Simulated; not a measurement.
The calculation used an electronic-structure code, DFT PBE, scalar-relativistic, plane waves, PAW. All cells share a 420 eV cutoff and Γ-centred k meshes spaced at most about 0.3 Å⁻¹ (about 0.25 or finer for metals, 2π included). No spin polarisation.

Each guess is relaxed in cell and atoms at zero pressure, on a coarse mesh first where it starts far from rest and then on a converged one. The steps can't lower the symmetry of the start, but it can rise. Energies are static (0 K, no zero-point motion).

Two unrelaxed guesses for Ge₂Bi₂S:

A.

```yaml
crystal:
  lattice:
    - [4.84247, 0.00000, 0.00000]
    - [0.00000, 4.84247, 0.00000]
    - [0.00000, 0.00000, 5.06456]
  atoms:
    - { symbol: Ge, position: [0.50000, 0.00000, 0.50000] }
    - { symbol: Ge, position: [0.00000, 0.50000, 0.50000] }
    - { symbol: Bi, position: [0.50000, 0.50000, 0.00000] }
    - { symbol: Bi, position: [0.00000, 0.00000, 0.50000] }
    - { symbol: S, position: [0.00000, 0.00000, 0.00000] }
```

B.

```yaml
crystal:
  lattice:
    - [4.96885, 0.00000, 0.00000]
    - [0.00000, 4.96885, 0.00000]
    - [0.00000, 0.00000, 6.08463]
  atoms:
    - { symbol: Ge, position: [0.50000, 0.50000, 0.22300] }
    - { symbol: Ge, position: [0.50000, 0.50000, 0.77700] }
    - { symbol: Bi, position: [0.50000, 0.00000, 0.50000] }
    - { symbol: Bi, position: [0.00000, 0.50000, 0.50000] }
    - { symbol: S, position: [0.50000, 0.50000, 0.50000] }
```

**Question.** Do they relax into the same structure? If not, which is lower?

**Answer.** No. A ends lower, by 87 meV/atom. A: P4/mmm at 23.8 Å³/atom → P4/mmm at 31.8 Å³/atom; B: P4/mmm at 30.0 Å³/atom → P4/mmm at 43.6 Å³/atom. Counting Bi or Ge atoms around S (for each partner element, those within 1.25 times its shortest distance or 1.15 times the sum of covalent radii, where it is the nearest in units of that sum or under 1.3), the end of A has S 2 and the end of B has S 6. The end of B holds Ge–Ge pairs (shortest 2.48 Å); in the end of A the shortest Ge–Ge distance is 3.93 Å. End of A. Conventional cell: a = 5.552 Å, c = 5.151 Å. Ge is surrounded by 2 Bi at 2.78 Å, 4 Bi at 3.79 Å and 4 S at 3.79 Å; around Bi on its first site lie 8 Ge at 3.79 Å and 4 S at 3.93 Å (long against the sum of covalent radii); S is surrounded by 2 Bi at 2.58 Å, 8 Ge at 3.79 Å and 4 Bi at 3.93 Å; 1 more site not described. End of B. Conventional cell: a = 5.426 Å, c = 7.399 Å. Around Ge lie 1 S at 2.46 Å and 1 Ge at 2.48 Å; Bi has 2 S at 2.71 Å; S has 2 Ge at 2.46 Å and 4 Bi at 2.71 Å.

Ends held by symmetry can be saddle points. Neither end is the lowest form computed: that has space group Cmc2_1 (No. 36) and lies 0.78 eV/atom below the better end. Even the lowest of the cells shown lies +0.80 eV/atom against the elements. These runs have no spin–orbit coupling, which can matter for Bi. Some candidate types were left out of the draw beforehand, so a known form may be missing.
